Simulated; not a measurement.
## How an unstable Sc3Re structure lowers its energy

Computed with an electronic-structure code, DFT PBE, scalar-relativistic, plane waves, PAW. All cells share a 420 eV cutoff and Γ-centred k meshes spaced at most 0.3 Å⁻¹ (0.19 for metals, 2π included).

The start was the A15 type (Pm-3n, No. 223), relaxed within its symmetry. A cell of 8 atoms (1 times the primitive one) was then disturbed at random, relaxed without symmetry and relaxed once more on a fine mesh. For metals, differences of a few meV/atom aren't resolved. Spin–orbit coupling is left out.

Before:

Space group Pm-3n (No. 223). a = 5.440 Å, b = 5.440 Å, c = 5.440 Å, α = 90.00°, β = 90.00°, γ = 90.00°
```
atom site symmetry x y z
  Sc    6c     -4m.2  0.0000  0.5000  0.2500
  Re    2a m-3.  0.0000  0.0000  0.0000
```

After:

```
Sc Re
1.0
     4.30248   -3.50463    0.00000
     4.30248    3.50463    0.00000
    -0.45125    0.00000    5.58369
Sc Re
6 2
Direct
  0.38632 0.59441 0.81204
  0.59441 0.38632 0.31204
  0.82292 0.88232 0.61197
  0.30023 0.98506 0.40232
  0.98506 0.30023 0.90232
  0.88232 0.82292 0.11197
  0.45758 0.07132 0.92360
  0.07132 0.45758 0.42360
```

Q: Is this a distortion of the same structure or a reconstruction, and what lowers the energy?

A: A reconstruction, from Pm-3n (No. 223) to Cc (No. 9). Each Sc has on average 7.3 Sc contacts in place of 10, shorter on average (3.21 → 3.18 Å); each Re has on average 8 Sc contacts in place of 12, shorter on average (3.04 → 2.84 Å).

Q: What does it gain?

A: 162 meV/atom, with the volume going from 20.13 to 21.05 Å³/atom. Against the elements the energy goes from 0.21 to 0.05 eV/atom, so the compound stays hypothetical.

Cost: 4 runs of about 12 core-minutes in all, on Intel Xeon Platinum 8581C (Emerald Rapids) (shared hosts).